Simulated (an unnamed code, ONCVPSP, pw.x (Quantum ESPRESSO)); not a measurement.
tungsten (W): does the ONCV potential hold in the solid?

```
Element                 : tungsten (W)
Generator               : ONCVPSP 4.0.1.1 (patched build)
Type                    : optimised norm-conserving Vanderbilt (ONCV)
Functional              : PBE
Relativity              : scalar-relativistic
Frozen core             : [Kr] 4d10 4f14
Valence charge          : 14
Reference configuration : 5s2 5p6 5d4 6s2
Partial waves           : 5s+6s: rc 1.45 bohr, ncon 3, nbas 7, qcut 7.4 1/bohr, 2 projectors; 5p: rc 1.80 bohr, ncon 4, nbas 8, qcut 7 1/bohr, 1 projector; 5d: rc 1.45 bohr, ncon 4, nbas 7, qcut 6.3 1/bohr, local
Local potential         : the d channel
Core correction         : Teter function fitted to the true core (icmod 2), fcfact 0.45
```

Atomic tests: cutoffs needed: 22 Ha and 26 Ha (the cutoffs (Ha) at which the residual kinetic energy of the hardest occupied pseudo-wave falls to 1 and 0.1 mHa per electron); ghost test: no bound ghost flagged; GHOST(+) flagged for p at 341.3 eV; largest excitation error: -373 meV (all-electron minus pseudo) for 5s1 5p6 5d4 6s2, out of 4 test configurations.

Crystal test: bcc W in pw.x 7.5, no spin, 14³ k-points, Fermi–Dirac smearing 0.01 Ry, cutoffs 60/240 Ry. The reference is all-electron LAPW (unnamed code) with the same functional, mesh and smearing; V0 and B0 come from Birch–Murnaghan fits to the pressures at five volumes. Errors are pseudo minus all-electron; Δ is the rms difference of the E(V) curves that follow from these fits, minima aligned, over ±6 % about the mean V0. Mesh and smearing are coarse, so the numbers serve the comparison and aren't converged zero-temperature values; the lattice is a test structure that the element need not adopt.

```
V (Å³/atom)  P all-electron (GPa)  P pseudo (GPa)
     15.323                 17.51           28.82
     15.727                  8.35           19.27
     16.130                  0.30           10.82
     16.533                 -6.79            3.36
     16.936                -13.02           -3.22
```

All-electron: a0 = 3.184 Å (V0 = 16.15 Å³/atom), B0 = 300.6 GPa.

Pseudopotential: mean pressure error (GPa): +10.54; a0 (Å): 3.223; a0 error (%): +1.20; B0 error (%): -9.0; Δ (meV/atom): 36.6. This is a poor potential for the solid.

At the middle volume, how do free energy and pressure move when the wave cutoff is lowered (ecutrho kept at four times it)?

```tsv
cutoff (Ry)	shift of F (meV/atom)	shift of P (GPa)
27	+3241.3	-97.51
36	+558.0	-29.68
48	+17.9	-2.10
```

Input at the middle volume:

```
&control
  calculation='scf', prefix='x', pseudo_dir='./', outdir='./tmp', tstress=.true., disk_io='none'
/
&system
  ibrav=0, nat=1, ntyp=1, ecutwfc=60, ecutrho=240, nbnd=15,
  occupations='smearing', smearing='fd', degauss=0.01
/
&electrons
  conv_thr=1e-09, mixing_beta=0.4, electron_maxstep=70
/
ATOMIC_SPECIES
W 1.0 W.UPF
CELL_PARAMETERS angstrom
  -1.59168867 1.59168867 1.59168867
  1.59168867 -1.59168867 1.59168867
  1.59168867 1.59168867 -1.59168867
ATOMIC_POSITIONS crystal
W 0.0000 0.0000 0.0000
K_POINTS automatic
14 14 14 0 0 0
```

```bash
pw.x < W.scf.in > W.scf.out
```

Lines of the output:

```
Message from routine setup:
     using ibrav=0 with symmetry is DISCOURAGED, use correct ibrav instead
     lattice parameter (alat)  =       5.2098  a.u.
     unit-cell volume          =     108.8506 (a.u.)^3
     number of electrons       =        14.00
     number of Kohn-Sham states=           15
     kinetic-energy cutoff     =      60.0000  Ry
     charge density cutoff     =     240.0000  Ry
     scf convergence threshold =      1.0E-09
     Exchange-correlation= PBE
     number of k points=   104  Fermi-Dirac smearing, width (Ry)=  0.0100
     iteration #  1     ecut=    60.00 Ry     beta= 0.40
     total energy              =    -156.16557998 Ry
     estimated scf accuracy    <       0.03369949 Ry
     iteration #  2     ecut=    60.00 Ry     beta= 0.40
     total energy              =    -156.16623021 Ry
     estimated scf accuracy    <       0.00504187 Ry
     iteration #  3     ecut=    60.00 Ry     beta= 0.40
     total energy              =    -156.16700209 Ry
     estimated scf accuracy    <       0.00028590 Ry
     iteration #  4     ecut=    60.00 Ry     beta= 0.40
     total energy              =    -156.16701714 Ry
     estimated scf accuracy    <       0.00000859 Ry
     iteration #  5     ecut=    60.00 Ry     beta= 0.40
     total energy              =    -156.16701976 Ry
     estimated scf accuracy    <       0.00000036 Ry
     iteration #  6     ecut=    60.00 Ry     beta= 0.40
     total energy              =    -156.16701981 Ry
     estimated scf accuracy    <       0.00000001 Ry
     iteration #  7     ecut=    60.00 Ry     beta= 0.40
     total energy              =    -156.16701981 Ry
     estimated scf accuracy    <          2.7E-09 Ry
     iteration #  8     ecut=    60.00 Ry     beta= 0.40
     the Fermi energy is    22.2904 ev
!    total energy              =    -156.16701981 Ry
     estimated scf accuracy    <          4.8E-11 Ry
     smearing contrib. (-TS)   =      -0.00285050 Ry
     The total energy is F=E-TS. E is the sum of the following terms:
     one-electron contribution =     -16.55828818 Ry
     hartree contribution      =      16.54451661 Ry
     xc contribution           =     -37.57925664 Ry
     ewald contribution        =    -118.57114110 Ry
     convergence has been achieved in   8 iterations
          total   stress  (Ry/bohr**3)                   (kbar)     P=      108.22
     Message from routine punch:
     Nothing written, as per user request (disk_io='none')
```

The run at the middle volume (104 k-points, 8 iterations) took about 20 s on one core of a shared host (Neoverse-N1, 64 threads, 124 GiB, load 57).
